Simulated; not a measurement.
input.yaml

```yaml
crystal:
  lattice:
    - [2.6236351193, 0.0, 0.0]
    - [-1.3118175596, 2.2721346636, 0.0]
    - [0.0, 0.0, 4.2268971468]
  atoms:
    - { symbol: Rh, position: [0.3333333333, 0.6666666667, 0.25] }
    - { symbol: Rh, position: [0.6666666667, 0.3333333333, 0.75] }
hamiltonian:
  xc: revpbe
  pseudopotentials:
    kind: paw
    paw:
      Rh: "pseudopotentials/Rh.paw"
basis:
  ecutwfc: 420
  fft_grid_basis: typed
kpoints:
  mp_grid: { grid: [15, 15, 8], shift: [0, 0, 0] }
magnetization:
  spin_polarized: false
scf:
  occupations: { method: fermi_dirac, width: 0.1 }
  lower_state_search: "off"
output:
  stress: true
```

Output

```
Engine: dft, aarch64-unknown-linux-gnu
Pseudopotentials: kind: paw
Pseudopotential: Rh, paw, valence charge 17, recommended cutoff 420 eV (normal) 
Functional definition: revPBE
  parameter kappa = 1.245
  parameter beta = 0.06672455060314922
  exchange = pbe_x(kappa = kappa, mu = beta*pi^2/3)
  correlation = pbe_c(beta = beta)
Crystal: 2 atoms, lattice volume = 25.198 Å³
Basis set: ecut = 420 eV, 525 PW (Γ)
Bands: 21, of which v1, the nominal top of the filled ones, is band 17 counted from 1 (16 counted from 0)
Symmetry: 24 space group operations
Space group: P63/mmc (ITA 194), of the structure as read, at distance tolerance 2.9e-5 Å
k-points: 135 of 1800
Non-local potential: Rh, projectors of the file, l = 0: 3, l = 1: 2, l = 2: 2, l = 3: 1
PAW form: soft (Blöchl's): semilocal exchange-correlation on the pseudo side does not see the compensation charge
PAW frozen core: Rh, regenerated for the run's functional, and the local potential with it (the file was generated under x = pbe(κ = 0.804, μ = 0.2195149727645171), c = pbe(β = 0.06672455060314922))
PAW one-centre angular grid: Rh, 590 points (default); XC on 64 Gauss nodes
Initial density: superposition of atomic densities (neutral atoms: chi_scale 0, normalization atom), corrected by the library's trained network
Initial wavefunctions: pseudopotential atomic-orbital guess
Functional: x = revpbe(κ = 1.245, μ = 0.2195149727645171), c = pbe(β = 0.06672455060314922)
SCF iter   1: F=—  HF=-12816.011490 eV  |F-HF|=—  |Δ(HF+E_count)|=         —  Δρ=9.55e-3  dr2=4.58e-3  ethr=1.77e-3  ⟨swp⟩=4.7  Hψ=11067  notcnv=0
SCF iter   2: F=—  HF=-12816.014328 eV  |F-HF|=—  |Δ(HF+E_count)|=   2.84e-3  Δρ=5.25e-3  dr2=1.32e-3  ethr=1.35e-5  ⟨swp⟩=2.0  Hψ=4946  notcnv=0
SCF iter   3: F=—  HF=-12816.015258 eV  |F-HF|=—  |Δ(HF+E_count)|=   9.30e-4  Δρ=5.39e-4  dr2=5.32e-5  ethr=3.89e-6  ⟨swp⟩=2.1  Hψ=3646  notcnv=0
SCF iter   4: F=—  HF=-12816.015249 eV  |F-HF|=—  |Δ(HF+E_count)|=   9.26e-6  Δρ=1.62e-4  dr2=1.00e-6  ethr=1.57e-7  ⟨swp⟩=2.1  Hψ=4199  notcnv=0
SCF iter   5: F=—  HF=-12816.015250 eV  |F-HF|=—  |Δ(HF+E_count)|=   1.16e-6  Δρ=3.43e-5  dr2=2.36e-7  ethr=2.95e-9  ⟨swp⟩=2.0  Hψ=5119  notcnv=0
SCF iter   6: F=-12816.015250 eV  HF=-12816.015250 eV  |F-HF|=5.49e-9  |Δ(HF+E_count)|=   6.84e-8  Δρ=6.72e-6  dr2=8.09e-9  ethr=2.94e-10  ⟨swp⟩=4.0  Hψ=9314  notcnv=0
SCF 1 converged in 6 iterations: F = -12816.015250 eV  dr2 = 8.09e-9
SCF converged after 6 iterations
Free energy (F): -12816.015250 eV
Harris-Foulkes:  -12816.015250 eV  (|F-HF|=5.49e-9)
Internal energy: -12815.920155 eV  (E = F + TS)
E sigma→0 (E₀):  -12815.967702 eV
Entropy (-TS):   -0.095095 eV (-47.548 meV/atom)
Fermi energy:    25.179659 eV
--- Per-component energies (eV) ---
  E_band       = -90.179303
  E_kinetic    = 1154.430814
  E_local      = -2913.356563  (includes V_loc(G=0)·N_el)
  E_nonlocal   = 708.324237
  E_hartree    = 1031.599573
  E_xc         = -446.937261
  E_vxc        = -561.010670  (∫ρ·V_xc dr)
  E_paw        = -7184.693637  (= ΣΔE_a)
  E_vpaw       = -541.773538  (= ΣTr[D̂ρ^β])
  E_aug_tail   = 0.001743  (compensation charges beyond the density's cutoff)
  E_ewald      = -5165.139335
  E_core_change = -0.149725  (= ΣΔE_core)
  E_smearing   = -0.095095  (= −TS)
  E_closure    = -0.000000  (closes the sum)
  Σ components = -12816.015250   (vs F -12816.015250, Δ=0.00e0)
--- Stress (GPa, compression-positive) ---
       42.038517       0.000000       0.000000
        0.000000      42.038517      -0.000000
       -0.000000      -0.000000      43.054584
  P = ⅓ Tr σ = 42.3772 GPa (423.772 kbar)
```

The revPBE equation of state behind this (2 atoms in its input) needed 1.9 s of wall time on 2 threads (processor not recorded). The program was a development build.
